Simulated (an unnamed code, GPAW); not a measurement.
# An Ir chain with one Au atom in line: relaxation, then transmission at several levels, part 2 of 4

Wanted: T(E) of an Ir chain with one Au atom in line at a relaxed geometry in two programs, beside the unrelaxed structure.

GPAW 26.7.0 and the unnamed code; unnamed-code plane waves; relaxation of the junction with the lead ends held; PAW set soft_1 (the session's first sound run).

So far. Step 2 (Relaxing the atoms): The relaxation lowered the energy of the cell by 0.923 eV.

**3. Plane waves, PBE**

Plane waves give the reference curve, free of the bias of atom-centred orbitals.

This step: unnamed-code plane waves; Landauer transmission by layers, zero bias; PAW set soft_1 (unnamed code).

Contents of input.yaml:

```yaml
crystal:
  lattice:
    - [9.0, 0.0, 0.0]
    - [0.0, 9.0, 0.0]
    - [0.0, 0.0, 39.3388]
  atoms:
    - { symbol: Ir, position: [0.5, 0.5, 0.0292332252] }
    - { symbol: Ir, position: [0.5, 0.5, 0.0876996756] }
    - { symbol: Ir, position: [0.5, 0.5, 0.1461661261] }
    - { symbol: Ir, position: [0.5, 0.5, 0.2046325765] }
    - { symbol: Ir, position: [0.5, 0.5, 0.2630990269] }
    - { symbol: Ir, position: [0.5, 0.5, 0.3215654773] }
    - { symbol: Ir, position: [0.5105496612, 0.6008688881, 0.3764006685] }
    - { symbol: Ir, position: [0.5019093824, 0.5185908499, 0.4309205845] }
    - { symbol: Au, position: [0.5069225625, 0.5925347508, 0.5002882568] }
    - { symbol: Ir, position: [0.501537285, 0.5185330776, 0.5691739075] }
    - { symbol: Ir, position: [0.5065620267, 0.6018356499, 0.6236351525] }
    - { symbol: Ir, position: [0.5, 0.5, 0.6784345227] }
    - { symbol: Ir, position: [0.5, 0.5, 0.7369009731] }
    - { symbol: Ir, position: [0.5, 0.5, 0.7953674235] }
    - { symbol: Ir, position: [0.5, 0.5, 0.8538338739] }
    - { symbol: Ir, position: [0.5, 0.5, 0.9123003244] }
    - { symbol: Ir, position: [0.5, 0.5, 0.9707667748] }
kpoints:
  mp_grid: { grid: [1, 1, 2] }
hamiltonian:
  xc: pbe
  pseudopotentials: { kind: paw, paw: { folder: soft_1 } }
scf:
  occupations: { method: fermi_dirac, width: 0.1 }
output:
  transmission:
    leads: [[0, 1]]
    e_range: [-2, 2]
    de: 0.025
    kmesh: [1, 1]
    reduced_basis: true
  write_potential: true
  write_density: true
  volumetric_format: npy
  elf: true
```

Started as:

```sh
dft run input.yaml --threads 4 --pin off --max-ram 8192MiB --backend cpu --events-out ev --progress --plain --runs-dir out
```

Numbers of over 12 decimals in the logs are rounded to 6 here.

The program printed:

```text
[...]
Crystal: 17 atoms, lattice volume = 3186.443 Å³
Basis set: ecut = 420 eV, 62199 PW (Γ)
Bands: 175, of which v1, the nominal top of the filled ones, is band 146 counted from 1 (145 counted from 0)
Symmetry: 1 space group operations
[...]
k-points: 2
[...]
SCF iter   1: F=—  HF=-204083.500359 eV  |F-HF|=—  |Δ(HF+E_count)|=         —  Δρ=3.11e-2  dr2=1.40e2  ethr=3.10e-3  ⟨swp⟩=6.5  Hψ=1302  notcnv=0  defer=3
[...]
SCF iter  15: F=-204078.460846 eV  HF=-204078.460846 eV  |F-HF|=1.40e-8  |Δ(HF+E_count)|=   2.43e-8  Δρ=5.78e-7  dr2=2.02e-8  ethr=3.44e-11  ⟨swp⟩=2.0  Hψ=654  notcnv=0
SCF 1 converged in 15 iterations: F = -204078.460846 eV  dr2 = 2.02e-8
[...]
transmission: 49 of 294 steps passed
transmission: 98 of 294 steps passed
[...]
transmission: 294 of 294 steps passed
WARN: The output density's exchange-correlation potential varies sharply where the density is thin. Do not read a vacuum level from v_tot or v_xc, or from such a field of the output density. On a cell that repeats whose density bears no net charge and no dipole along the vacuum's axis use v_es (v_loc + v_h of the components); under efield.dipole_correction with no amplitude use v_es + v_field, which holds any externa [...]
SCF converged after 15 iterations
Free energy (F): -204078.460846 eV
[...]
Internal energy: -204076.760606 eV  (E = F + TS)
E sigma→0 (E₀):  -204077.610726 eV
Entropy (-TS):   -1.700240 eV (-100.014 meV/atom)
Fermi energy:    -3.386982 eV
[...]
--- Band table (eV) ---
  k-point 0: bands = [... 142 lower, -3.4907, -3.4759, -3.4406, -3.3966, -3.3745, -3.3620, -3.3339, -3.3011, ... 25 higher]
  k-point 1: bands = [... 142 lower, -3.4664, -3.4434, -3.4286, -3.3822, -3.3666, -3.3659, -3.3376, -3.2393, ... 25 higher]
--- Transmission ---
  basis      : 717 plane waves across, 49 finite elements along
  points     : 1, standing for a mesh of 1 x 1
  filling    : by the input's occupations and mesh, since the crystals that have channels conduct as metals do. If one of these is a semiconductor, that mesh has misplaced its level
  energies   : 161 from -2.000000 to 2.000000 eV about the Fermi level, 0.025000 eV apart; the leads are filled to 0.000000 eV, and channels, transmission and decay are at 0.000000 eV
  crystal 0  : Ir1, at the sites [0, 1], period 2.3000 Å, over 27.60 Å; its Hamiltonian steps by up to 5.2 meV
    offset         : up to 0.0000 Å between an atom of the period and one for which it stands
    filled         : 7.1 meV over the level at which it is neutral
    channels       : 6.000000e0 a spin
    conductance    : 5.5333e14 S/m² at 300 K; may be off by some 0.0 % by where its bands' edges are placed, 0.8 % from the distance to neutral
  junction   : crystal 0 to crystal 0, 0.70 to 37.74 Å
    transmission   : 1.298342e0 a spin
    error estimate : 4.226757e-4 a spin from the reduction of the transverse basis, at the most 2.116349e-3 at -1.025000 eV
    conductance    : 1.2706e14 S/m² at 300 K (1.2679e14 on every other energy)
    error estimate : 0.2 % from the energy spacing and 0.0 % from band edges of the leads and from resonances (wavevectors taken as independent; lower de), 0.1 % from the reduction of the transverse basis, 1.9 % from the steps of its leads' Hamiltonians or their offsets (lay more layers), 1.1 % from the distance to neutral
    resistance     : 6.0631e-3 Ω µm² beyond half of each lead's own
```

Run time: 2.7 min. Hardware: 4 threads of Arm Neoverse V1, shared host; peak memory 5 GiB.

Numbers from this step:

| Property | Result |
| --- | --- |
| lead level | 0 eV from the Fermi level |
| transmission at the Fermi level (one spin) | 1.298 |
| open channels of the lead at the Fermi level (one spin) | 6 |
| step of the potential along the lead | 5.2 meV |
| offset of the lead | 0 Å |
| filling of the lead less its bulk value, in size | 7.1 meV |
| conductance | 1.328 G₀ |

One spin. Table of transmission, zone mean by energy, zero at the Fermi level:

```
energy (eV)  transmission, zone mean
     -2.000                    0.879
     -1.900                     1.06
     -1.825                     1.83
     -1.800                     1.48
     -1.700                    0.293
     -1.600                    0.454
     -1.500                    0.799
     -1.400                    0.809
     -1.300                    0.824
     -1.200                    0.923
     -1.100                     1.05
     -1.000                     1.06
     -0.900                    0.934
     -0.800                    0.821
     -0.700                    0.732
     -0.600                    0.674
     -0.500                    0.669
     -0.400                    0.848
     -0.300                     1.77
     -0.225                     2.04
     -0.200                     2.01
     -0.100                     1.63
      0.000                     1.30
      0.100                     1.31
      0.200                     1.42
      0.225                     1.42
      0.300                     1.37
      0.400                     1.22
      0.500                     1.11
      0.600                     1.05
      0.700                     1.02
      0.800                     1.01
      0.900                    0.987
      1.000                     1.01
      1.100                    0.989
      1.200                    0.979
      1.300                    0.981
      1.400                    0.988
      1.500                    0.997
      1.600                     1.00
      1.700                     1.00
      1.800                    0.991
      1.900                    0.972
      2.000                    0.946
```

One spin. Table of open channels, zone mean by energy, zero at the Fermi level:

```
energy (eV)  open channels, zone mean
     -2.000                         3
     -1.900                         4
     -1.800                         4
     -1.700                         4
     -1.600                         4
     -1.500                         4
     -1.400                         6
     -1.300                         6
     -1.200                         6
     -1.100                         6
     -1.000                         6
     -0.900                         6
     -0.800                         6
     -0.700                         6
     -0.600                         6
     -0.500                         6
     -0.400                         6
     -0.300                         6
     -0.200                         6
     -0.100                         6
      0.000                         6
      0.100                         4
      0.200                         4
      0.300                         4
      0.400                         4
      0.500                         4
      0.600                         4
      0.700                         4
      0.800                         4
      0.900                         4
      1.000                         3
      1.100                         3
      1.200                         3
      1.300                         3
      1.400                         3
      1.500                         3
      1.600                         3
      1.700                         3
      1.800                         3
      1.900                         3
      2.000                         3
```

Crystal 0, spin -, k parallel (0, 0); distinct values, listed up to 1.5 1/Å. Im kz of the slowest decaying states against energy, zero at the Fermi level:

```
energy (eV)  decay 1 (Å⁻¹)  decay 2 (Å⁻¹)  decay 3 (Å⁻¹)  decay 4 (Å⁻¹)
     -2.000         0.0546          0.550          0.551           1.33
     -1.800          0.447          0.448           1.31           1.31
     -1.600          0.303          0.304           1.29           1.29
     -1.400           1.27           1.27           1.33           1.44
     -1.200           1.25           1.25           1.31           1.42
     -1.000           1.23           1.23           1.29           1.41
     -0.800           1.21           1.21           1.27           1.39
     -0.600           1.19           1.19           1.25           1.37
     -0.400           1.17           1.17           1.23           1.35
     -0.200           1.14           1.14           1.21           1.33
      0.000           1.12           1.12           1.18           1.31
      0.200          0.246          0.246           1.10           1.10
      0.400          0.369          0.369           1.07           1.07
      0.600          0.452          0.452           1.05           1.05
      0.800          0.515          0.515           1.03           1.03
      1.000         0.0977          0.567          0.567           1.00
      1.200          0.199          0.611          0.611          0.976
      1.400          0.259          0.648          0.648          0.951
      1.600          0.304          0.681          0.924          0.925
      1.800          0.341          0.710          0.898          0.898
      2.000          0.371          0.735          0.735          0.871
```

Crystal 0, spin -, k parallel (0, 0). Table of Re kz of states that move upwards by energy, zero at the Fermi level:

```
energy (eV)  channel 1 (Å⁻¹)  channel 2 (Å⁻¹)  channel 3 (Å⁻¹)  channel 4 (Å⁻¹)  channel 5 (Å⁻¹)  channel 6 (Å⁻¹)
     -2.000           -0.681           -0.681            0.707                -                -                -
     -1.800           -0.649           -0.648            0.256            0.724                -                -
     -1.600           -0.617           -0.617            0.368            0.741                -                -
     -1.400           -0.586           -0.586            0.150            0.151            0.453            0.758
     -1.200           -0.555           -0.555            0.381            0.381            0.526            0.776
     -1.000           -0.526           -0.525            0.527            0.527            0.590            0.795
     -0.800           -0.496           -0.496            0.647            0.652            0.652            0.816
     -0.600           -0.467           -0.467            0.697            0.769            0.769            0.841
     -0.400           -0.438           -0.438            0.741            0.871            0.887            0.888
     -0.200           -0.409           -0.409            0.777            0.907             1.02             1.02
      0.000           -0.380           -0.380            0.805            0.951             1.21             1.21
      0.200           -0.351           -0.351            0.829             1.00                -                -
      0.400           -0.323           -0.322            0.849             1.06                -                -
      0.600           -0.293           -0.293            0.868             1.13                -                -
      0.800           -0.264           -0.263            0.885             1.22                -                -
      1.000           -0.233           -0.233            0.901                -                -                -
      1.200           -0.202           -0.202            0.917                -                -                -
      1.400           -0.170           -0.170            0.933                -                -                -
      1.600           -0.136           -0.136            0.948                -                -                -
      1.800          -0.0981          -0.0977            0.964                -                -                -
      2.000          -0.0498          -0.0492            0.979                -                -                -
```

The electrostatic potential energy of an electron (with the applied field's), less the Fermi level, planar mean oscillates, so the rows of the table below give means over windows of 2.33 Å about each position, cut where the curve ends. Its first 14 maxima inside the range that stand out by 2 % of the span (Å: eV): 2.3: 5.28, 4.7: 5.26, 6.8: 5.26, 9.2: 5.25, 11.5: 5.21, 13.7: 4.93, 15.9: 5.02, 18.4: 5.42, 21.0: 5.41, 23.5: 5.02, 25.6: 4.92, 27.8: 5.21, 30.2: 5.25, 32.5: 5.26. Its first 14 minima: 1.2: 3.38, 3.5: 3.38, 5.7: 3.39, 8.0: 3.37, 10.3: 3.33, 12.7: 3.26, 14.9: 3.23, 16.9: 3.32, 19.7: 3.90, 22.4: 3.32, 24.5: 3.23, 26.7: 3.26, 29.0: 3.33, 31.3: 3.37.

The electrostatic potential energy of an electron (with the applied field's), less the Fermi level, planar mean by z; means over each step:

z (Å), electrostatic potential energy of an electron (with the applied field's), less the Fermi level, planar mean (eV) and a bar from the least value:
```
     1.17       4.34 ##############
     3.50       4.33 ##############
     5.83       4.33 ##############
     8.16       4.32 #############
    10.48       4.28 ###########
    12.82       4.16 ###
    15.14       4.11 
    17.48       4.36 ################
    19.80       4.59 ##############################
    22.13       4.27 ##########
    24.46       4.12 #
    26.80       4.20 ######
    29.12       4.29 ###########
    31.45       4.32 #############
    33.79       4.33 ##############
    36.12       4.33 ##############
    38.45       4.14 ##
```

The valence density, planar mean oscillates, so the rows of the table below give means over windows of 2.33 Å about each position, cut where the curve ends. Its first 14 maxima inside the range that stand out by 2 % of the span (Å: e/Å³): 1.2: 0.181, 3.5: 0.180, 5.7: 0.179, 8.0: 0.180, 10.3: 0.181, 12.7: 0.180, 14.9: 0.180, 16.9: 0.180, 19.7: 0.214, 22.4: 0.180, 24.5: 0.180, 26.7: 0.180, 29.0: 0.181, 31.3: 0.180. Its first 14 minima: 2.3: 0.0279, 4.7: 0.0281, 6.8: 0.0280, 9.2: 0.0278, 11.5: 0.0279, 13.7: 0.0317, 15.9: 0.0336, 18.4: 0.0136, 21.1: 0.0140, 23.5: 0.0336, 25.6: 0.0318, 27.8: 0.0279, 30.2: 0.0278, 32.5: 0.0280.

The valence density, planar mean by z; means over each step:

```
z (Å)  valence density, planar mean (e/Å³)
 1.17                               0.0904
 3.50                               0.0904
 5.83                               0.0905
 8.16                               0.0905
10.48                               0.0905
12.82                               0.0921
15.14                               0.0943
17.48                               0.0837
19.80                               0.0990
22.13                               0.0877
24.46                               0.0925
26.80                               0.0914
29.12                               0.0905
31.45                               0.0905
33.79                               0.0905
36.12                               0.0905
38.45                                0.104
```

ELF in the cb plane at fractional x = 0.500, with atoms of Ir and Au within 0.2 Å of it. It is the smooth field of the valence electrons, not physical close to the nuclei.

Ten even steps from '0' (0.00) to '9' (0.79), each cell a mean:
```
00000000000000000000000000000000000000000000
00000000000000000000000000000000000000000000
00000000000001000000000000000000000000010000
00000000000111110000000011111000000001111100
00000000001222211000000112221100000111232210
10000111112333321211101123332111112222333211
21112222222344322333211234443212233322354322
32233344432576533443332245653223334433576423
43344444543766644544443356765334444544767634
65344465544766645566543358975334676545766644
77544677644677655666643456765434766655677545
56644666754555544766743445654424766644565545
66644666644444443677632344444324777634444434
76433567533444333566421233433213466433334333
54333345422222222344321122221112344322222223
33332333321100112333321001110012333321000112
22221223211000001222210000000001222210000012
11111111110000000111100000000000111100000001
00000001000000000000000000000000000000000000
00000000000000000000000000000000000000000000
00000000000000000000000000000000000000000000
00000000000000000000000000000000000000000000
00000000000000000000000000000000000000000000
00000000000000000000000000000000000000000000
```
Columns run along c (16.0 Å, from fractional 0.26 to 0.67 of the cell), rows up along b (9.0 Å). Atoms in or near the plane, at fractional coordinates: Ir at (0.26, 0.50), Ir at (0.32, 0.50), Ir at (0.38, 0.60), Ir at (0.43, 0.52), Au at (0.50, 0.59), Ir at (0.57, 0.52), Ir at (0.62, 0.60).

Electrostatic potential energy in the cb plane at fractional x = 0.500, with atoms of Ir and Au within 0.2 Å of it. With pseudopotentials it is smooth inside the atoms' cores, unlike the true potential.

Ten even steps from '0' (-69 eV) to '9' (2 eV), each cell a mean:
```
99999999999999999999999999999999999999999999
99999999999999999999999999999999999999999999
99999999999999999999999999999999999999999999
99999999999999999999999999999999999999999999
99999999999999999999999999999999999999999999
99999999999999999999999999999999999999999999
99999999999888899999999998899999999999878899
99999999998533589999999975568999999997423689
89999999986100168888899853235899888885100278
55788755786000157523589742224898523574000168
01477300267300366100278853235886100266201476
00266100058755785000168975558985000168655784
00376100168988997200379998889986200379988985
23688522589999998755789999999998655789999997
78899877899999999988999999999999988999999999
99999999999999999999999999999999999999999999
99999999999999999999999999999999999999999999
99999999999999999999999999999999999999999999
99999999999999999999999999999999999999999999
99999999999999999999999999999999999999999999
99999999999999999999999999999999999999999999
99999999999999999999999999999999999999999999
99999999999999999999999999999999999999999999
99999999999999999999999999999999999999999999
```
Columns run along c (16.0 Å, from fractional 0.26 to 0.67 of the cell; values clipped at the 3rd and 97th percentile), rows up along b (9.0 Å). Atoms in or near the plane, at fractional coordinates: Ir at (0.26, 0.50), Ir at (0.32, 0.50), Ir at (0.38, 0.60), Ir at (0.43, 0.52), Au at (0.50, 0.59), Ir at (0.57, 0.52), Ir at (0.62, 0.60).

Valence density in the cb plane at fractional x = 0.500, with atoms of Ir and Au within 0.2 Å of it. It is the smooth field of the valence electrons, not physical close to the nuclei.

Values in units of 1e0 e/Å³, 13 rows by 16 columns, each cell a mean:
```
0.0 0.0 0.0 0.0 0.0 0.0 0.0 0.0 0.0 0.0 0.0 0.0 0.0 0.0 0.0 0.0
0.0 0.0 0.0 0.0 0.0 0.0 0.0 0.0 0.0 0.0 0.0 0.0 0.0 0.0 0.0 0.0
0.0 0.0 0.0 0.0 0.0 0.0 0.0 0.0 0.0 0.0 0.0 0.0 0.0 0.0 0.1 0.0
0.0 0.0 0.0 0.1 0.6 0.3 0.1 0.0 0.1 0.5 0.2 0.0 0.1 0.2 0.7 0.2
0.3 0.2 0.3 0.5 5.6 2.2 0.6 0.4 0.6 6.6 1.5 0.3 0.6 1.2 6.3 1.0
3.7 0.8 4.1 1.3 6.0 2.6 4.5 3.0 0.9 9.1 2.1 1.8 5.4 1.8 6.6 1.5
7.2 1.6 7.9 1.9 0.9 0.7 5.6 3.6 0.3 1.4 0.4 2.2 6.8 0.8 1.0 1.0
2.1 0.5 2.3 0.5 0.1 0.1 0.9 0.6 0.1 0.1 0.1 0.4 1.1 0.2 0.1 0.3
0.1 0.1 0.1 0.1 0.0 0.0 0.1 0.1 0.0 0.0 0.0 0.0 0.1 0.0 0.0 0.0
0.0 0.0 0.0 0.0 0.0 0.0 0.0 0.0 0.0 0.0 0.0 0.0 0.0 0.0 0.0 0.0
0.0 0.0 0.0 0.0 0.0 0.0 0.0 0.0 0.0 0.0 0.0 0.0 0.0 0.0 0.0 0.0
0.0 0.0 0.0 0.0 0.0 0.0 0.0 0.0 0.0 0.0 0.0 0.0 0.0 0.0 0.0 0.0
0.0 0.0 0.0 0.0 0.0 0.0 0.0 0.0 0.0 0.0 0.0 0.0 0.0 0.0 0.0 0.0
```
Columns run along c (16.0 Å, from fractional 0.26 to 0.67 of the cell), rows up along b (9.0 Å). Atoms in or near the plane, at fractional coordinates: Ir at (0.26, 0.50), Ir at (0.32, 0.50), Ir at (0.38, 0.60), Ir at (0.43, 0.52), Au at (0.50, 0.59), Ir at (0.57, 0.52), Ir at (0.62, 0.60).

T at the Fermi level is 1.30 of 6 open channels a spin, without spin-orbit coupling, which is large for these atoms.

(Continued in part 3 of 4.)

[Logs are printed without paths, hosts, clocks, repeated set-up lines and the standing remarks that a program may print on its own settings, such as how far it seeks lower states.]

[Hosts, paths, dates, database ids (printed as entryN), source tags and the programs' standing remarks are cut or masked in the printed files.]
